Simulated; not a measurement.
## Na started on a Mg site and Na started on a Mg site, 8.11 Å apart on the ideal sites in chalcopyrite MgSiP2, 64 atoms, charge 0

Theory: DFT, PBEsol, PAW, plane waves.

Command:

```sh
dft run in.yaml --threads 8 --pin off --max-ram 118750MiB --runs-dir r --events-out ev --progress --plain --backend cuda --devices 0, --max-vram 170GiB
```

The input less its lattice and atoms:

```yaml
crystal:
  symmetry: { detect: false }
kpoints:
  mp_grid: { grid: [1, 1, 1], shift: [0.25, 0.25, 0.25] }
hamiltonian:
  xc: pbesol
scf:
  occupations: { method: fermi_dirac, width: 0.01 }
relax:
  f_tol: 0.03
  max_steps: 80
  escape_saddle: false
  adjacent_minimum: "off"
output:
  forces: true
  eigenvalues: true
  populations: true
```

Start:

```
Mg Na Si P
1.0
    11.46590   -0.00007   -0.00001
    -0.00007   11.46590   -0.00001
    -0.00001   -0.00001   10.08222
Mg Na Si P
14 2 16 32
Direct
  0.99746 0.99943 0.00111
  0.00096 0.49843 0.99887
  0.50061 0.99848 0.99724
  0.50029 0.49885 0.99912
  0.00192 0.25011 0.25004
  0.49792 0.75201 0.25108
  0.24985 0.99821 0.74999
  0.24676 0.49768 0.74948
  0.75011 0.00236 0.75055
  0.75070 0.49816 0.75118
  0.24897 0.25192 0.50119
  0.25027 0.75009 0.50267
  0.74908 0.25070 0.50030
  0.75268 0.75097 0.50122
  0.00296 0.74746 0.24766
  0.49945 0.25279 0.25096
  0.99815 0.99905 0.49906
  0.99613 0.50040 0.50037
  0.49991 0.00010 0.49879
  0.50238 0.50056 0.50465
  0.25174 0.00160 0.25136
  0.25213 0.50095 0.24910
  0.74799 0.99954 0.25420
  0.74986 0.49773 0.25202
  0.25094 0.24627 0.00066
  0.24953 0.74961 0.99924
  0.74939 0.24890 0.00100
  0.74998 0.74648 0.00438
  0.00228 0.24487 0.75197
  0.99810 0.75068 0.74982
  0.50106 0.24921 0.75206
  0.50271 0.74722 0.75066
  0.14632 0.12891 0.12987
  0.14470 0.62811 0.12640
  0.64917 0.12679 0.12327
  0.64664 0.62433 0.12546
  0.10304 0.12351 0.62631
  0.10477 0.62732 0.62561
  0.60216 0.12439 0.62457
  0.60147 0.62317 0.61962
  0.35630 0.37456 0.11784
  0.35414 0.87480 0.12484
  0.85716 0.37625 0.12548
  0.85184 0.87428 0.12590
  0.37554 0.10051 0.37394
  0.37676 0.60425 0.37618
  0.87792 0.10292 0.37538
  0.87444 0.60631 0.37362
  0.12249 0.40079 0.37423
  0.12541 0.89495 0.37551
  0.62464 0.39434 0.37524
  0.62494 0.89395 0.37520
  0.12338 0.35315 0.87367
  0.12579 0.85460 0.87274
  0.62752 0.35540 0.87459
  0.62560 0.85300 0.87540
  0.39600 0.37357 0.62658
  0.39635 0.87533 0.62467
  0.89497 0.37670 0.62409
  0.89951 0.87738 0.62620
  0.37558 0.14668 0.87138
  0.37478 0.64605 0.87506
  0.87534 0.14742 0.87506
  0.87797 0.64734 0.87677
```

Steps:

```tsv
step	energy less the first (eV)	largest force component (eV/Å)
start	0.000	1.075
1	-0.749	0.414
2	-0.837	0.102
3	-0.857	0.031
4	-0.859	0.013
```

A structure on the way, about -0.75 eV from the start:

```xyz
64
Lattice="11.4659 -0.0001 0.0000 -0.0001 11.4659 0.0000 0.0000 0.0000 10.0822" Properties=species:S:1:pos:R:3 pbc="T T T"
Mg    0.0194   11.4502    0.0103
Mg    0.0007    5.7288   10.0713
Mg    5.7284   11.4526   10.0554
Mg    5.7470    5.7137   10.0711
Mg    0.0028    2.8585    2.5208
Mg    5.7170    8.6072    2.5207
Mg    2.8673   11.4589    7.5499
Mg    2.8498    5.7163    7.5616
Mg    8.5939    0.0039    7.5711
Mg    8.6199    5.7163    7.5652
Mg    2.8812    2.9010    5.0550
Mg    2.8485    8.5871    5.0556
Mg    8.5887    2.8738    5.0447
Mg    8.6208    8.6291    5.0584
Na    0.0293    8.5676    2.4902
Na    5.7079    2.8841    2.5311
Si   11.4590    0.0020    5.0435
Si   11.4563    5.7207    5.0453
Si    5.7182   11.4593    5.0624
Si    5.7649    5.7680    5.0658
Si    2.8663   11.4567    2.5139
Si    2.8759    5.7415    2.5428
Si    8.5926    0.0010    2.5505
Si    8.5921    5.7219    2.5191
Si    2.8631    2.8588   10.0774
Si    2.8876    8.5865   10.0723
Si    8.6209    2.8418    0.0110
Si    8.5904    8.5884    0.0114
Si    0.0224    2.8451    7.5691
Si    0.0020    8.6123    7.5670
Si    5.7321    2.8638    7.5702
Si    5.7462    8.5892    7.5709
P     1.6841    1.4497    1.2712
P     1.7273    7.1277    1.2233
P     7.4569    1.3833    1.2095
P     7.4043    7.1680    1.2523
P     1.1981    1.4443    6.2968
P     1.1838    7.1636    6.3194
P     6.9181    1.4251    6.3101
P     6.9420    7.1682    6.3010
P     4.0065    4.3554    1.1917
P     4.0665   10.0348    1.2432
P     9.8082    4.3045    1.2618
P     9.7363   10.0793    1.2203
P     4.2312    1.1273    3.8328
P     4.3065    6.9338    3.7967
P    10.0374    1.1913    3.8026
P     9.9771    6.8941    3.8225
P     1.4264    4.5376    3.7874
P     1.4674   10.3073    3.8211
P     7.1969    4.5753    3.8110
P     7.1566   10.2815    3.7924
P     1.4207    4.0580    8.8139
P     1.4591    9.7947    8.8155
P     7.1963    4.0381    8.8166
P     7.1702    9.7869    8.8116
P     4.5637    4.3202    6.3126
P     4.5286   10.0173    6.3089
P    10.2766    4.2957    6.2930
P    10.2878   10.0581    6.3274
P     4.2958    1.6764    8.8081
P     4.3078    7.3877    8.8085
P    10.0543    1.6642    8.8137
P    10.0407    7.4243    8.8183
```

End:

```
Mg Na Si P
1.0
    11.46590   -0.00007   -0.00001
    -0.00007   11.46590   -0.00001
    -0.00001   -0.00001   10.08222
Mg Na Si P
14 2 16 32
Direct
  0.00330 0.99855 0.99955
  0.99843 0.49895 0.99723
  0.49843 0.99917 0.99763
  0.50361 0.49792 0.00149
  0.99928 0.24898 0.25068
  0.49926 0.74900 0.25055
  0.25086 0.00027 0.74745
  0.25086 0.50045 0.75445
  0.75037 0.00051 0.75378
  0.75083 0.50056 0.74767
  0.25013 0.25644 0.50270
  0.24831 0.74890 0.50058
  0.74830 0.24958 0.50097
  0.75059 0.75621 0.50157
  0.99844 0.74479 0.24627
  0.49787 0.24361 0.25042
  0.00169 0.00148 0.49888
  0.99998 0.49931 0.50162
  0.49958 0.99891 0.50185
  0.50217 0.50158 0.49877
  0.24841 0.99869 0.24915
  0.25075 0.50017 0.25039
  0.75048 0.00090 0.25049
  0.74945 0.49924 0.24972
  0.24894 0.25081 0.99980
  0.25301 0.74912 0.00020
  0.75270 0.24965 0.00047
  0.74896 0.75128 0.99974
  0.00100 0.24954 0.74966
  0.00109 0.75060 0.75053
  0.50091 0.25075 0.75056
  0.50133 0.74928 0.74969
  0.14642 0.12558 0.12577
  0.15264 0.61729 0.11611
  0.65208 0.11825 0.11680
  0.64712 0.62590 0.12620
  0.10502 0.12648 0.62399
  0.10380 0.62370 0.62709
  0.60340 0.12390 0.62657
  0.60556 0.62670 0.62355
  0.34970 0.37956 0.11988
  0.35461 0.87488 0.12575
  0.85489 0.37500 0.12586
  0.84926 0.88117 0.11873
  0.36361 0.09712 0.38711
  0.37456 0.60399 0.37578
  0.87434 0.10434 0.37623
  0.86581 0.59849 0.38559
  0.12350 0.39736 0.37369
  0.12762 0.89846 0.37801
  0.62804 0.39883 0.37750
  0.62338 0.89766 0.37352
  0.12436 0.35335 0.87414
  0.12776 0.85289 0.87443
  0.62757 0.35318 0.87435
  0.62421 0.85359 0.87419
  0.39865 0.37795 0.62712
  0.39637 0.87275 0.62576
  0.89663 0.37337 0.62568
  0.89851 0.87773 0.62731
  0.37465 0.14758 0.87490
  0.37886 0.64563 0.87604
  0.87798 0.14615 0.87539
  0.87470 0.64785 0.87512
```

The run converged.

Time: 3.8 s of wall time on one NVIDIA GB200 with 8 processor threads, on a host shared with other runs; peak host memory 1.8 GiB.

Problem. How much energy did the relaxation gain, and which atom moved most?

Solution. 0.86 eV in 4 steps, from a start with small random displacements; atom 45 (P) moved 0.19 Å, the median atom 0.04 Å (drift of the whole cell removed).

The run had no spin, and a state with a moment may lie lower. The one k point has no symmetry partners, which can distort the end along one axis.
